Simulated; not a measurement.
# HgS: a single-point run

Aim: a sound single-point run of HgS. The structure is shown as the input types it.

Program: an electronic-structure code. Level of theory: density functional or hybrid calculation with the settings of its input, plane waves (as first typed). These are calculated values, not measurements.

1 further run of the same task is left out (it didn't finish).

## (1) The starting structure

Symmetry: F-43m, No. 216, cubic system. Conventional cell: a = 5.930 Å, b = 5.930 Å, c = 5.930 Å, α = 90.00°, β = 90.00°, γ = 90.00°. Around Hg (site symmetry -43m) lie 4 S at 2.57 Å. S (site symmetry -43m) is surrounded by 4 Hg at 2.57 Å.

Structure file:

```cif
data_structure
_symmetry_space_group_name_H-M 'P 1'
_symmetry_Int_Tables_number 1
_cell_length_a 4.1934
_cell_length_b 4.1934
_cell_length_c 4.1934
_cell_angle_alpha 60.000
_cell_angle_beta 60.000
_cell_angle_gamma 60.000
_cell_volume 52.14
loop_
_atom_site_label
_atom_site_type_symbol
_atom_site_fract_x
_atom_site_fract_y
_atom_site_fract_z
_atom_site_occupancy
Hg1 Hg 0.00000 0.00000 0.00000 1
S1 S 0.25000 0.25000 0.25000 1
```

## (2) The calculation

The input, input.yaml:

```yaml
crystal:
  lattice:
    - [0.0, 2.9651863031, 2.9651863031]
    - [2.9651863031, 0.0, 2.9651863031]
    - [2.9651863031, 2.9651863031, 0.0]
  atoms:
    - { symbol: Hg, position: [0.0, 0.0, 0.0] }
    - { symbol: S, position: [0.25, 0.25, 0.25] }
kpoints:
  mp_grid: { grid: [6, 6, 6] }
hamiltonian:
  xc: r2scan
scf:
  occupations: { method: fermi_dirac, width: 0.02 }
  n_extra_bands: 4
  max_iter: 56
output:
  forces: true
  stress: true
  eigenvalues: true
basis:
  ecutwfc: 40
```

The run is started by

```
$ dft run input.yaml --threads 4 --pin off --max-ram 3686MiB --backend cpu --events-out ev --progress --plain --runs-dir out
```

What happens when this is run?

The run converged and reported no error, with warnings (cutoff below recommended). It gives a pressure of -2562 GPa, which is large.

Look at the input: basis.ecutwfc is 40. The cutoff lies far under what these potentials need. The potentials' recommended cutoff is 500 eV.

The test: delete basis.ecutwfc (the default then holds).

Of two timed runs behind this (inputs of 2 atoms), the shorter needed 0.72 s of wall time and the longer 2.2 s, on 4 threads of Arm Neoverse N1. Of these: r2SCAN single point, 2.2 s. The hosts were shared, and the program was a development build.
